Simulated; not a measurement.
## What DFT gives for YbGeAu

```
Ge Au Yb
1.0
     4.27608    0.00000    0.00000
    -2.13804    3.70320    0.00000
     0.00000    0.00000    7.06411
Ge Au Yb
2 2 2
Direct
  0.33330 0.66670 0.48000
  0.66660 0.33330 0.98000
  0.33330 0.66670 0.04600
  0.66660 0.33330 0.54600
  0.00000 0.00000 0.00000
  0.00000 0.00000 0.50000
```

Level: PBE, with U = 3.71 eV and J = 0.41 eV on Yb f (all-electron-ortho-atomic projectors), collinear spin; 420 eV; 6×6×4 Γ-centred mesh; fermi-dirac occupations (width 0.0582 eV); the program, fixed geometry.

The state carries no moments; the state need not be the lowest.

Task: Is there a gap?

Result: It is a metal, with about 4 states/eV a cell as the mean within 0.25 eV of the Fermi level, mostly Ge p (40 %), Yb d (26 %) and Yb f (16 %).

Task: Is the cell too large or too small?

Result: The pressure is 55.2 GPa (compression positive), so with the atoms held at these fractions the cell would first expand; the forces are large, so a full relaxation may end otherwise. The principal stresses 3.8, 80.9, 80.9 GPa differ, so its shape would change too.

Task: Which atom feels the largest force, and which way?

Result: The largest is on Au3 (and as large on other atoms): 2.43 eV/Å, components (0.00, 0.00, 2.43). It makes 98° with the line to a nearest neighbour, Yb5 at 2.49 Å.

Task: Which element gives electrons and which takes them?

Result: Bader charges in e: Yb +0.98, Ge -0.08, Au -0.90. In the mean Yb gives up most and Au takes most.

Task: What do density and ELF say about some of the short contacts?

Result: Ge–Yb at 2.47 Å: least valence density 0.43 e/Å³ and ELF 0.25 there. Au–Yb at 2.49 Å: least valence density 0.55 e/Å³ and ELF 0.20 there. Ge–Au at 2.51 Å: least valence density 0.52 e/Å³ and ELF 0.43 there. These are pseudo-fields; inside the PAW spheres they differ from the all-electron ones.

Origin: a known structure type with other elements, at an estimated volume, so it need not be a known compound. Caveats: atoms or cell far from equilibrium.

Run time: the run behind this (6 atoms in its input) took 2 min of wall time on one thread (processor not recorded). The program was a development build.
